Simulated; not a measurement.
The elements of this relaxed trial crystal are hidden behind letters.

```
lattice vectors (Å)
  -2.2540    2.2540   15.9037
   2.2540   -2.2540   15.9037
   2.2540    2.2540  -15.9037
fractional positions
X 0.8985 0.8985 0.0000
X 0.1015 0.1015 0.0000
Z 0.7959 0.7959 0.0000
Z 0.4007 0.4007 0.0000
Z 0.0000 0.0000 0.0000
Z 0.5993 0.5993 0.0000
Z 0.2041 0.2041 0.0000
Q 0.5000 0.5000 0.0000
Q 0.6998 0.6998 0.0000
Q 0.3002 0.3002 0.0000
```

Level of theory: DFT PBE, scalar-relativistic, plane waves, PAW. Cutoff 420 eV, Γ-centred 12×12×12 mesh (10-atom cell), Gaussian smearing of 0.02 eV, no spin polarisation.

- Space group: I4/mmm (No. 139)
- Conventional cell: a = 4.508 Å, c = 31.807 Å
- Volume per atom: 32.32 Å³
- Density: 7.85 g/cm³
- Formation energy: −0.476 eV/atom
- Gap on the 12×12×12 mesh of the 10-atom cell: 0.38 eV

Energies are uncorrected and count from the elements' standard states at the same level.

Task: X is a p-block element of period 5, Z is a p-block element of period 6 and Q is a p-block element of period 4. Which elements are they?

Result: X = Te, Z = Pb, Q = Se, so the formula is Te2Pb5Se3. Density times volume gives a mean mass of 7.85 × 32.32/1.6605 = 152.8 u per atom, and this set has 152.8 u. Around Te lie 6 Pb at 3.19–3.26 Å; Pb on a site of symmetry 4mm has 5 Se at 3.06–3.19 Å and 1 Te at 3.26 Å; around Se on a site of symmetry 4/mmm lie 6 Pb at 3.16–3.19 Å; 3 more sites not described. Other sets within the hints have nearly the same mass, so mass alone doesn't settle it; this one was computed.

These runs have no spin–orbit coupling, which can matter for Pb and Te. Kohn–Sham gaps at this level usually fall short of measured ones. The missing spin–orbit coupling can work the other way here. A later test with randomly moved atoms ended 3 meV/atom lower, in Imm2 at a loose tolerance, which is no clear verdict on its stability.

Wall times with 10 atoms in the input, where recorded: PBE single point, 12 s; PBE cell relaxation, 2.2 min. They ran on 4 threads of Intel Xeon Platinum 8375C (Ice Lake). Launch command: `dft run input.yaml --threads 4 --pin off --max-ram 8192MiB --backend cpu --events-out ev --progress --plain --runs-dir out`. This isn't a like-for-like benchmark. The hosts were shared, and the program was a development build.
